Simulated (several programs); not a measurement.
## What each method gives for HfS₂ (CdI2 type)

Measured values to be reproduced:
- volume: 22.26 Å³ an atom (from the lattice constants; a, hexagonal cell; a printed reference work on crystal structures and lattice constants of layered hexagonal compounds)

HfS₂ (CdI2 type), relaxed with r2SCAN+rVV10 in the unnamed code, was computed with several methods. It is trigonal, P-3m1 (No. 164); conventional cell a = 3.630 Å, c = 5.878 Å, 22.36 Å³ an atom. Around Hf lie 6 S at 2.54 Å; around S lie 3 Hf at 2.54 Å. No spin polarisation and no zero-point or thermal motion.

```yaml
crystal:
  lattice:
    - [3.63030, 0.00000, 0.00000]
    - [-1.81515, 3.14393, 0.00000]
    - [0.00000, 0.00000, 5.87836]
  atoms:
    - { symbol: Hf, position: [0.00000, 0.00000, 0.00000] }
    - { symbol: S, position: [0.33333, 0.66667, 0.24463] }
    - { symbol: S, position: [0.66667, 0.33333, 0.75537] }
```

Gaps and times are for a single point on this cell; volume and bulk modulus come from each method's own relaxation or energy curve at fixed shape, which is too stiff where a cell has free coordinates or axes. Times are rough, from shared hosts (Arm Neoverse V1; Arm Neoverse V2; Intel Xeon Platinum 8488C). A double dagger marks a value from a curve with shape and coordinates held. PM7 (MOPAC), GFN1-xTB (tblite), GFN2-xTB (tblite) treat a cluster of cells at its zone centre, which samples few k points: where these miss a band edge, the gap comes out too large for that reason alone. Gaps from k meshes are read at a limited set of points (mesh, symmetry points, PBE's band edges), so each method's own least gap may be somewhat smaller. xTB and the PM methods were fitted mostly to molecules, and can miss a solid's gap by electronvolts. Minimal bases can be far off for gaps. Times of the plane-wave ladder aren't listed, since it ran on unlike processors and cards. Curves at held shape can't give the bulk modulus of a layered or molecular crystal, so none is listed. GLLB-SC's gap includes the derivative discontinuity. G0W0 is at finite bands, cutoff and mesh. d marks a direct gap, i an indirect one (no mark: not told apart), a dash a value that wasn't computed or didn't pass its checks.

| method | kind | gap (eV) | own volume (Å³/atom) | bulk modulus (GPa) | atoms computed | processor time |
| --- | --- | --- | --- | --- | --- | --- |
| PBE-D3(BJ) | semilocal | – | 21.70 | – | 3 | – |
| r2SCAN+rVV10 | semilocal | – | 22.36 | – | 3 | – |
| PBE-D4 | semilocal | – | 22.12 | – | 3 | – |
| light PBE (260 eV and a coarse mesh) | light plane-wave | 1.00 i | 22.89‡ | – | 3 | 1.1 s |
| GFN1-xTB (tblite) | tight binding | 0.96 | 22.95‡ | – | cluster | – |
| LDA | semilocal | 0.87 i | – | – | 3 | – |
| GFN2-xTB (tblite) | tight binding | 0.66 | – | – | cluster | – |
| PBE | semilocal | 1.03 i | – | – | 3 | – |
| PBE/SZV (CP2K) | small basis | 0.73 i | 20.42‡ | – | 3 | – |
| r2SCAN | semilocal | 1.34 i | – | – | 3 | – |
| PBE/DZVP (CP2K) | small basis | 1.14 i | 22.39‡ | – | 3 | – |
| PM7 (MOPAC) | semi-empirical | 5.61 | – | – | cluster | – |
| GLLB-SC (GPAW) | model potential | 2.10 | – | – | 3 | – |
| G0W0@PBE0 (180 eV screening cutoff) | many-body | 2.50 | – | – | 3 | – |
| PBE/single zeta (GPAW) | small basis | 1.03 i | – | – | 3 | – |
| PBE+SOC | semilocal | 1.02 i | – | – | 3 | – |
| G0W0@r2SCAN (180 eV screening cutoff) | many-body | 2.14 | – | – | 3 | – |
| LC-ωPBE | hybrid | 6.55 i | – | – | 3 | – |
| G0W0@PBE (260 eV screening cutoff) | many-body | 1.95 | – | – | 3 | – |
| G0W0@HSE06 (180 eV screening cutoff) | many-body | 2.31 | – | – | 3 | – |
| PBE0 | hybrid | 2.54 i | – | – | 3 | – |
| HSE06 | hybrid | 1.85 i | – | – | 3 | – |
| r2SCANh | hybrid | 1.90 i | – | – | 3 | – |
| G0W0@LDA (140 eV screening cutoff) | many-body | 1.88 | – | – | 3 | – |
| DDH-PBE0 | hybrid | 1.72 i | – | – | 3 | – |
| HSE06+SOC | hybrid | 1.84 i | – | – | 3 | – |

Against HSE06 (1.85 eV) and with closed or daggered gaps left aside, the nearest gap at the points sampled is that of HSE06+SOC (-0.01 eV) and the farthest that of LC-ωPBE (+4.70 eV). HSE06 is only a yardstick of convenience, and nearness to it can be luck.

Runs without a result: PM6 (MOPAC) (single point, out of time).

Comparison with experiment:
- Volume, measured 22.26 Å³ an atom: PBE-D3(BJ) -2.5 %, r2SCAN+rVV10 +0.4 %, PBE-D4 -0.6 %.
The calculations are for a static lattice; samples hold vibrations, temperature and, in optical gaps, excitons. A measured value is shown where most reports agree with it, and only for the quantities listed.

Only the rows marked +SOC include spin-orbit coupling.
